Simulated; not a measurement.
Structure relaxation of B4C

Level of theory: DFT PBE, scalar-relativistic, plane waves, PAW.

The start puts B4C on the sites of a reported NbCl4 cell (C2/m, No. 12), with C in place of Nb, B in place of Cl, at a guessed volume.

Input of the last, converged step (default PAW datasets):

```yaml
crystal:
  lattice:
    - [3.6391396276, -2.2079786742, 0.0]
    - [3.6391396276, 2.2079786742, 0.0]
    - [-1.6057688256, 0.0, 4.4723539855]
  atoms:
    - { symbol: B, position: [0.7054469157, 0.7054469157, 0.2624140089] }
    - { symbol: B, position: [0.2945530843, 0.2945530843, 0.7375859911] }
    - { symbol: B, position: [0.2713927864, 0.8804719968, 0.7418306766] }
    - { symbol: B, position: [0.1195280032, 0.7286072136, 0.2581693234] }
    - { symbol: B, position: [0.7286072136, 0.1195280032, 0.2581693234] }
    - { symbol: B, position: [0.8804719968, 0.2713927864, 0.7418306766] }
    - { symbol: B, position: [0.3586090306, 0.3586090306, 0.4321730249] }
    - { symbol: B, position: [0.6413909694, 0.6413909694, 0.5678269751] }
    - { symbol: C, position: [0.3222490999, 0.6777509001, 0.0] }
    - { symbol: C, position: [0.6777509001, 0.3222490999, 0.0] }
basis:
  ecutwfc: 420
kpoints:
  mp_grid: { grid: [10, 10, 8] }
hamiltonian:
  xc: pbe
scf:
  occupations: { method: gaussian, width: 0.1 }
output:
  forces: true
  stress: true
  eigenvalues: true
relax:
  adjacent_minimum: "off"
  f_tol: 0.01
  max_steps: 80
  cell: { stress_tol: 0.05 }
```

Launched as:

```bash
dft run input.yaml --threads 1 --pin off --max-ram 2560MiB --backend cpu --events-out ev --progress --plain --runs-dir out
```

The program printed at the end:

```
SCF converged after 3 iterations
Free energy (F): -1743.620270 eV
Harris-Foulkes:  -1743.620270 eV  (|F-HF|=3.64e-12)
Internal energy: -1743.616391 eV  (E = F + TS)
E sigma→0 (E₀):  -1743.618331 eV
Entropy (-TS):   -0.003879 eV (-0.388 meV/atom)
Fermi energy:    9.311093 eV
--- Per-component energies (eV) ---
  E_band       = 85.466815
  E_kinetic    = 566.375912
  E_local      = -380.347230  (includes V_loc(G=0)·N_el)
  E_nonlocal   = 148.630690
  E_hartree    = 104.004820
  E_xc         = -352.369937
  E_vxc        = -423.253093  (∫ρ·V_xc dr)
  E_paw        = -826.602674  (= ΣΔE_a)
  E_vpaw       = -33.949009  (= ΣTr[D̂ρ^β])
  E_aug_tail   = -0.000008  (compensation charges beyond the density's cutoff)
  E_ewald      = -1003.307965
  E_smearing   = -0.003879  (= −TS)
  E_closure    =  0.000000  (closes the sum)
  Σ components = -1743.620270   (vs F -1743.620270, Δ=0.00e0)
--- Forces (eV/Å), atoms counted from 1 ---
  atom   1  B     -0.00427459     0.00000000    -0.00382606
  atom   2  B      0.00427459     0.00000000     0.00382606
  atom   3  B      0.00156324     0.00015221    -0.00020037
  atom   4  B     -0.00156324     0.00015221     0.00020037
  atom   5  B     -0.00156324    -0.00015221     0.00020037
  atom   6  B      0.00156324    -0.00015221    -0.00020037
  atom   7  B      0.00042500     0.00000000    -0.00087241
  atom   8  B     -0.00042500     0.00000000     0.00087241
  atom   9  C      0.00000000    -0.00003994     0.00000000
  atom  10  C      0.00000000     0.00003994     0.00000000
  max |Σ_I F_I| component: 0.00e0 eV/Å
--- Stress (GPa, compression-positive) ---
       -0.004559       0.000000       0.009312
        0.000000      -0.013987       0.000000
        0.009314       0.000000      -0.000601
  P = ⅓ Tr σ = -0.0064 GPa (-0.064 kbar)
--- Relaxed structure (5 steps of the walk, 5 accepted, 2 SCFs on fresh bases) ---
  F+E_penalty+E_count = -1743.62027046 eV   max|allowed force component| = 4.275e-3 eV/Å   (the final SCF, on the basis selected at the relaxed cell)
  cell:  # Å, volume = 71.8716 Å³
    - [3.637699, -2.209255, 0.002047]
    - [3.637699, 2.209255, 0.002047]
    - [-1.602617, 0.000000, 4.470617]
  atoms:
    - { symbol: B, position: [0.705496, 0.705496, 0.262368] }
    - { symbol: B, position: [0.294504, 0.294504, 0.737632] }
    - { symbol: B, position: [0.270635, 0.880010, 0.740934] }
    - { symbol: B, position: [0.119990, 0.729365, 0.259066] }
    - { symbol: B, position: [0.729365, 0.119990, 0.259066] }
    - { symbol: B, position: [0.880010, 0.270635, 0.740934] }
    - { symbol: B, position: [0.358680, 0.358680, 0.432322] }
    - { symbol: B, position: [0.641320, 0.641320, 0.567678] }
    - { symbol: C, position: [0.322262, 0.677738, 0.0] }
    - { symbol: C, position: [0.677738, 0.322262, 0.000000] }
```

Total energies depend on the potentials used, so only differences within one code and one set of settings carry meaning.

The result has space group C2/m (No. 12). B on Wyckoff site i (2 atoms of the primitive cell) is coordinated by 1 B at 1.67 Å, 2 C at 1.77 Å and 2 B at 1.82 Å; B on Wyckoff site j (4 atoms of the primitive cell) is coordinated by 1 C at 1.61 Å and 3 B at 1.73–1.82 Å; B on Wyckoff site i (2 atoms of the primitive cell) is coordinated by 3 B at 1.67–1.73 Å and 1 B at 1.94 Å; C is coordinated by 1 C at 1.57 Å, 2 B at 1.61 Å and 2 B at 1.77 Å.

Against the elements it lies at 0.56 eV/atom. Formation energies are uncorrected and refer to the elements' standard structures at the same level.

For metals, differences of a few meV/atom aren't resolved.

A structure relaxed within its symmetry needn't be a true minimum.

Time and hardware: 6 timed runs behind this (inputs of 4 to 12 atoms) took 0.82 s to 7.3 min of wall time each (median 19 s), on 1 to 8 threads (processor not recorded). Among them: PBE single point, 8.9 s on one thread; PBE cell relaxation (3 runs), 29 s to 7.3 min each on one thread. Each time covers all that its run computed. The program was a development build.
